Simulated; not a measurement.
Structure: MgZnTe2 as one 4-atom ordering (R-3m) on the rocksalt lattice, at its r2SCAN minimum. Space group R-3m (No. 166), trigonal; conventional cell a = 4.131 Å, c = 20.336 Å, 25.04 Å³ an atom. Mg is surrounded by 6 Te at 2.97 Å; Zn is surrounded by 6 Te at 2.89 Å; Te is surrounded by 3 Zn at 2.89 Å and 3 Mg at 2.97 Å.

```
Mg Zn Te
1.0
     2.06550    1.19252    6.77858
    -2.06550    1.19252    6.77858
     0.00000   -2.38503    6.77858
Mg Zn Te
1 1 2
Direct
  0.00000 0.00000 0.00000
  0.50000 0.50000 0.50000
  0.24654 0.24654 0.24654
  0.75346 0.75346 0.75346
```

The questions ask for values computed with a plane-wave code on this geometry. No magnetic order. The prototype was imposed, so other structures may be more stable.

Question: Is there a gap with PBE, and of what kind?

Answer: PBE gives no gap: the lowest nominally empty band dips 0.47 eV below the top of the last filled one (its bottom at k = (1/8, -3/8, -3/8), the top at k = (1/4, 3/8, 3/8)), so the cell is a metal or semimetal at this level.

Question: How does the gap change from PBE to PBE+SOC (8×8×8)?

Answer: PBE+SOC gives no gap: the lowest nominally empty band dips 0.43 eV below the top of the last filled one (its bottom at k = (1/8, -3/8, -3/8), the top at T), so the cell is a metal or semimetal at this level.

Question: How does the gap change from PBE to r2SCAN (8×8×8)?

Answer: With r2SCAN the bands overlap by 0.39 eV (counted from 1, band 27 peaks at k = (1/4, 3/8, 3/8) and band 28 bottoms out at F): no gap.

Question: What do these levels agree on?

Answer: No level opens a gap, but no hybrid is among them, and semilocal functionals can close a real gap.

Only the levels marked +SOC include spin-orbit coupling.

Where an edge lies off the special points, it is a point of the mesh or the k point where a search put PBE's edge or least direct gap, reused for the other functionals, whose own edges may lie a little apart.

Coordinates of k points refer to the reciprocal vectors of the primitive cell of the runs.

Run times: 5 timed runs behind this (inputs of 4 atoms) took 17 to 92 s of wall time each (median 36 s), on 2 threads (processor not recorded). Among them: PBE band structure, 17 s; PBE relaxation, 29 s; r2SCAN single point, 36 s; r2SCAN relaxation, 71 s. This isn't a like-for-like benchmark. The program was a development build.
